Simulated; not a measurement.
Kick test of a cell of KI

The cell was found from a structure generator's guess, not taken from experiment.

Computed with DFT PBE+D3(BJ), scalar-relativistic, plane waves, PAW. Cutoff 420 eV; k points 6×6×6 on the computed 2-atom cell (Γ-centred); Gaussian smearing, width 0.02 eV; no spin polarisation.

The cell below (2 atoms, space group Pm-3m (No. 221)) is relaxed within its symmetry.

```yaml
crystal:
  lattice:
    - [2.99390, -2.99643, 0.00000]
    - [2.99390, 2.99643, 0.00000]
    - [0.00000, 0.00000, 4.23848]
  atoms:
    - { symbol: K, position: [0.00000, 0.00000, 0.00000] }
    - { symbol: I, position: [0.50000, 0.50000, 0.50000] }
```

For the test a repeat of it with 8 atoms (edges 4.24, 8.47, 8.48 Å) was strained at random (σ = 1.5 % a component), the atoms were moved at random (σ = 0.05 Å), and all was relaxed again on a coarse 4×2×2 mesh (in the run’s order of axes) with 0.10 eV smearing, with no symmetry imposed.

Spin–orbit coupling, which can matter for I, is left out.

Task: Does it come back?

Result: It returns, within 1 meV/atom of the unmoved cell on that mesh and with the same symmetry when read at 0.1 Å (P1 at 0.01 Å, so small strains and shifts remain). No instability shows in this cell; modes of other wave vectors, which need another repeat, aren't tested.

Wall-clock times, where recorded: PBE+D3(BJ) single point (8 atoms), 11 s; PBE+D3(BJ) cell relaxation (2 runs, 2 to 8 atoms), 7.5 to 64 s each. They ran on one thread of Arm Neoverse V2. The times give a sense of scale, and aren't a controlled comparison. The hosts were shared, so the times are rough. The program was a development build.
